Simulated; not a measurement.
# KCuO2: reading a single point

```
CELL_PARAMETERS angstrom
4.64531 0.00000 -5.27700
2.32266 -5.84065 0.00000
4.64531 0.00000 5.27700
ATOMIC_POSITIONS crystal
Cu 0.37500 0.00000 0.62500
Cu 0.87500 0.00000 0.12500
Cu 0.12500 0.00000 0.87500
Cu 0.62500 0.00000 0.37500
O 0.05200 0.79200 0.05200
O 0.55200 0.79200 0.55200
O 0.19800 0.20800 0.69800
O 0.69800 0.20800 0.19800
O 0.44800 0.20800 0.44800
O 0.94800 0.20800 0.94800
O 0.30200 0.79200 0.80200
O 0.80200 0.79200 0.30200
K 0.02900 0.38400 0.27900
K 0.52900 0.38400 0.77900
K 0.47100 0.61600 0.22100
K 0.97100 0.61600 0.72100
```

Level: PBE, with U_eff = 4.52 eV on Cu d (all-electron-ortho-atomic projectors), collinear spin; 420 eV; 3×3×3 Γ-centred mesh; fermi-dirac occupations (width 0.1 eV); the program, fixed geometry.

The state carries no moments; the state need not be the lowest.

Task: Metal or insulator? Give the gap.

Result: The gap on the k mesh is 1.37 eV; the mesh may miss the band edges, so the true gap of this level can be smaller.

Task: Describe some of the short contacts.

Result: Cu–O at 1.79 Å: least valence density 0.98 e/Å³ and ELF 0.30 there. K–O at 2.72 Å: least valence density 0.11 e/Å³ and ELF 0.04 there, a closed-shell (ionic or weak) contact. Both are smooth PAW fields, read partly inside the augmentation spheres.

Task: Where is the largest force?

Result: The largest is on O6 (and as large on other atoms): 1.28 eV/Å, components (0.00, 1.28, -0.14). It makes 139° with the line to a nearest neighbour, Cu1 at 1.79 Å, pointing away from it.

Task: Is the cell too large or too small?

Result: The pressure is 5.7 GPa (compression positive), so with the atoms held at these fractions the cell would first expand; the forces are large, so a full relaxation may end otherwise. The principal stresses -0.1, 6.3, 11.0 GPa differ, so its shape would change too.

Origin: a known structure type with other elements, at an estimated volume, so it need not be a known compound. Caveats: the input typed no starting moments; an odd or shifted mesh can miss the band edges, so this level's true gap may be smaller.

Timing: the run behind this (16 atoms in its input) took 80 s of wall time on 2 threads (processor not recorded). The program was a development build.
